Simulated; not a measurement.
Crystal: CuO.

```xyz
2
Lattice="0.0000 2.3273 2.3273 2.3273 0.0000 2.3273 2.3273 2.3273 0.0000" Properties=species:S:1:pos:R:3 pbc="T T T"
Cu    0.0000    0.0000    0.0000
O     1.1636    1.1636    1.1636
```

Measurements of this composition are mostly on another form, of space group No. 15.

* Program: an electronic-structure code
* Task: relaxation of cell and atoms
* Functional: PBEsol
* Potentials or basis: built-in PAW
* Cutoff: 420 eV (not typed: the program's choice for these potentials)
* k mesh: 10 × 10 × 10
* Occupations: fermi-dirac, width 0.05 eV
* Spin: no spin polarisation
* Hubbard terms: Cu d U = 5.3 eV

At the start: volume 12.60 Å³/atom.

How do energy, volume and symmetry change on relaxing?

It ends after 8 steps and the volume is 11.23 Å³/atom (-10.9 %); space group F-43m (No. 216, to 0.05 Å).

Step by step:
| step | energy change (eV) | largest force (eV/Å) | volume (Å³) |
| --- | --- | --- | --- |
| 1 | 0.0000 | 0.0000 | 25.21 |
| 2 | -0.0881 | 0.0000 | 23.91 |
| 3 | -0.1277 | 0.0000 | 22.22 |
| 4 | -0.1281 | 0.0000 | 22.56 |
| 5 | -0.1283 | 0.0000 | 22.53 |
| 6 | -0.1215 | 0.0000 | 22.53 |
| 7 | -0.1220 | 0.0000 | 22.45 |
| 8 | -0.1216 | 0.0000 | 22.45 |

Final structure:
```cif
data_structure
_symmetry_space_group_name_H-M 'P 1'
_symmetry_Int_Tables_number 1
_cell_length_a 3.1666
_cell_length_b 3.1666
_cell_length_c 3.1666
_cell_angle_alpha 60.000
_cell_angle_beta 60.000
_cell_angle_gamma 60.000
_cell_volume 22.45
loop_
_atom_site_label
_atom_site_type_symbol
_atom_site_fract_x
_atom_site_fract_y
_atom_site_fract_z
_atom_site_occupancy
Cu1 Cu 0.00000 0.00000 0.00000 1
O1 O 0.25000 0.25000 0.25000 1
```

Caveat: the plane-wave basis is chosen anew once the cell has moved, so the energies of steps on either side of that aren't comparable; the pressure holds a Pulay correction of +0.7 GPa for the finite cutoff; an odd number of electrons without spin polarisation forces a metal; a magnetic or distorted state may lie lower; the run has no spin polarisation; U without spin polarisation on a metal has little footing; the PAW data sets come from PBE, with cores solved anew for the run's functional, which leaves a small shift of forces and pressure.

Timing: the PBEsol+U cell relaxation behind this (2 atoms in its input) took 13 s of wall time on 2 threads of Arm Neoverse V1, with a peak memory of 0.31 GiB. The command was `dft run input.yaml --threads 2 --pin off --max-ram 5632MiB --backend cpu --events-out ev --progress --plain --runs-dir out`. The host was shared, so the time is rough. The program was a development build.
